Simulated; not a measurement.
Be2C (antifluorite), relaxed with r2SCAN, was run under altered settings. All numbers are computed, without spin polarisation but where a row says otherwise.

```
CELL_PARAMETERS angstrom
0.00000 2.16049 2.16049
2.16049 0.00000 2.16049
2.16049 2.16049 0.00000
ATOMIC_POSITIONS crystal
C 0.00000 0.00000 0.00000
Be 0.25000 0.25000 0.25000
Be 0.75000 0.75000 0.75000
```

The base run's other keys:
```yaml
kpoints:
  mp_grid: { grid: [4, 4, 4] }
hamiltonian:
  xc: hse06
scf:
  occupations: { method: fixed }
  n_extra_bands: 4
```

It takes 10 iterations with 411 plane waves at 420 eV and 8 k points, and leaves a mean stress of -2.10 GPa. The gap over this mesh is 1.922 eV. It ran on 4 threads of Arm Neoverse V1, with other jobs on the host.

Outcomes, with energy and stress as changes against the base:
```tsv
setting	outcome	ΔF (meV/atom)	Δ mean stress (GPa)	gap on the mesh (eV)	iterations	wall time
PBE hybrid, exx coeff 0.1, omega 0.1 1/Å	converged	–	+1.8	1.578	9	1.4 s
PBE hybrid, exx coeff 1.0, omega 0.1 1/Å	converged	–	-8.1	5.850	17	1.9 s
PBE hybrid, exx coeff 1.5, omega 0.1 1/Å	refused	–	–	–	–	0.01 s
PBE hybrid, exx coeff 0.05, omega 0.3 1/Å	converged	–	+2.6	1.259	9	1.4 s
accuracy: high	converged	0.0	0.0	1.922	10	1.5 s
```
A dash marks a value that wasn't obtained or can't be compared. Stress is positive in compression. The base took 1.4 s.

- PBE hybrid, exx coeff 0.1, omega 0.1 1/Å. That is 10 % exact exchange, screened with ω = 0.1 1/Å, against HSE06's 25 % screened at 0.208 1/Å. The mean stress moves by +1.8 GPa and the gap on the mesh by -0.345 eV (to 1.578). Totals of different functionals aren't comparable. The program warns that on this mesh the truncation of the exchange isn't bounded, so part of the change can be an error of the mesh.
- PBE hybrid, exx coeff 1.0, omega 0.1 1/Å. That is 100 % exact exchange, screened with ω = 0.1 1/Å, against HSE06's 25 % screened at 0.208 1/Å. The mean stress moves by -8.1 GPa and the gap on the mesh by +3.928 eV (to 5.850). Totals of different functionals aren't comparable. The program warns that on this mesh the truncation of the exchange isn't bounded, so part of the change can be an error of the mesh.
- PBE hybrid, exx coeff 1.5, omega 0.1 1/Å. It is rejected at once. Error: invalid value for `hamiltonian.xc.exx.coeff`: must be finite and in (0, 1]; got 1.5
- PBE hybrid, exx coeff 0.05, omega 0.3 1/Å. That is 5 % exact exchange, screened with ω = 0.3 1/Å, against HSE06's 25 % screened at 0.208 1/Å. The mean stress moves by +2.6 GPa and the gap on the mesh by -0.663 eV (to 1.259). Totals of different functionals aren't comparable.

Within 1 meV an atom, 0.1 GPa and 0.005 eV of the base stay: accuracy: high.

The program warns that its thresholds are loose for a hybrid's stress.

The meshes of the hybrids are coarse, so their gaps aren't converged to the digits shown.
